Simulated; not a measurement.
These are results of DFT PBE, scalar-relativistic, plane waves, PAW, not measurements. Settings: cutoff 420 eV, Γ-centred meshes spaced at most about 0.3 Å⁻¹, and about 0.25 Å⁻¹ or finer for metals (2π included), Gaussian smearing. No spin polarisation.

Temperature and zero-point effects are left out.

Two relaxed structures of Si₄Ni₃Pt:

A.

```
Si Ni Pt
1.0
     4.57591    0.00000    0.00000
     0.00000    4.57591    0.00000
     0.00000    0.00000    4.81892
Si Ni Pt
4 3 1
Direct
  0.00000 0.50000 0.84865
  0.50000 0.00000 0.84865
  0.00000 0.00000 0.16559
  0.50000 0.50000 0.15392
  0.00000 0.50000 0.33213
  0.50000 0.00000 0.33213
  0.50000 0.50000 0.65973
  0.00000 0.00000 0.65917
```

B.

```
Si Ni Pt
1.0
     3.36028    0.00000    0.00000
     0.00000    6.18863    0.00000
     0.00000    0.00000    4.81944
Si Ni Pt
4 3 1
Cartesian
  1.6801 1.4458 0.7414
  1.6801 4.7428 0.7414
  0.0000 0.0000 4.0564
  0.0000 3.0943 4.0319
  1.6801 1.4711 3.2138
  1.6801 4.7176 3.2138
  0.0000 0.0000 1.6397
  0.0000 3.0943 1.6393
```

Question: Which placement of the atoms is lower in energy, and by how much?

Answer: B is lower, by 10 meV/atom. The two share one framework of sites and differ in which element sits where. A has space group P4mm (No. 99), 12.6 Å³/atom and no gap on its mesh; B has space group Pmm2 (No. 25), 12.5 Å³/atom and no gap. Counting Si atoms around Ni and Pt (those within 1.25 times the shortest such distance or 1.15 times the sum of covalent radii), A and B both have Ni 6, Pt 6. In A, around Si on a site of symmetry 2mm lie 4 Ni at 2.33–2.49 Å, 2 Pt at 2.46 Å and 4 Si at 2.72–2.75 Å; Ni on a site of symmetry 2mm is surrounded by 6 Si at 2.33–2.49 Å, 2 Pt at 2.78 Å and 2 Ni at 2.78 Å; Pt has 6 Si at 2.38–2.46 Å and 4 Ni at 2.78 Å; 3 more sites not described. In B, Si on a site of symmetry m has 4 Ni at 2.35–2.47 Å, 2 Pt at 2.52 Å and 5 Si at 2.68–2.89 Å; Ni on a site of symmetry m is surrounded by 6 Si at 2.35–2.48 Å, 2 Ni at 2.73 Å and 2 Pt at 2.82 Å; Pt is surrounded by 6 Si at 2.39–2.52 Å and 4 Ni at 2.82 Å; 3 more sites not described. Both come from invented guesses. Shaken at random and relaxed again, A came back. Shaken at random and relaxed again, B came back. Checks on A: no imaginary mode on a 2×2×2 q mesh. Checks on B: no imaginary mode on a 2×1×2 q mesh.

For metals, differences of a few meV/atom aren't resolved. Spin–orbit coupling, which can matter for Pt, is left out.
